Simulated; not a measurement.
Theory: DFT PBE, scalar-relativistic, plane waves, PAW. All cells share a 420 eV cutoff and Γ-centred k meshes spaced about 0.3 Å⁻¹ or finer (0.25 for metals, 2π included). No spin polarisation.

These are static total energies at zero pressure.

Two relaxed structures of InSbO2:

A.

```
CELL_PARAMETERS angstrom
3.80881 0.00000 0.00000
0.00000 3.80881 0.00000
0.00000 0.00000 5.04622
ATOMIC_POSITIONS crystal
In 0.00000 0.00000 0.27791
Sb 0.50000 0.50000 0.79744
O 0.00000 0.50000 0.99733
O 0.50000 0.00000 0.99733
```

B.

```
CELL_PARAMETERS angstrom
4.27689 0.00000 0.00000
0.00000 5.99187 0.00000
0.00000 0.00000 6.85514
ATOMIC_POSITIONS crystal
In 0.75000 0.27052 0.25436
In 0.25000 0.72948 0.25436
Sb 0.75000 0.77991 0.81308
Sb 0.25000 0.22009 0.81308
O 0.75000 0.69530 0.08831
O 0.75000 0.12014 0.84425
O 0.25000 0.30470 0.08831
O 0.25000 0.87986 0.84425
```

Task: Which would you expect to be lower, and how large is the difference?

Result: A is lower, by 21 meV/atom. A has space group P4mm (No. 99), 18.3 Å³/atom and a gap of 0.51 eV on its mesh; B has space group Pma2 (No. 28), 22.0 Å³/atom and a gap of 1.47 eV. Counting O atoms around In and Sb (those within 1.25 times the shortest such distance or 1.15 times the sum of covalent radii; a plus sign parts nearer from farther groups), A has In 4, Sb 4 and B has In 2+2, Sb 4. Both come from trial cells of a structure search, whose lowest cell (Cmcm, 16.5 Å³/atom) lies 103 meV/atom below the lower of the two.

No dispersion correction is applied, so the spacing and binding between layers, chains or molecules are poorly described (P4mm, Pma2), and this can change margins and order among such cells. Spin–orbit coupling, which can matter for Sb, is left out. Kohn–Sham gaps at this level usually fall short of measured ones. The missing spin–orbit coupling can work the other way here. Cells relaxed within their symmetry can be saddle points. Some types were kept out of the candidates beforehand, so the set may lack a known form.

Run times: 3 of the runs behind this (PBE cell relaxation; inputs of 4 to 24 atoms) took 39 s to 4.8 min of wall time each, on 1 to 4 threads of AMD EPYC 9R45 (Zen 5). Launch command of the longest: `dft run input.yaml --threads 4 --pin off --max-ram 10240MiB --backend cpu --events-out ev --progress --plain --runs-dir out`. The hosts were shared with other jobs. The program was a development build.
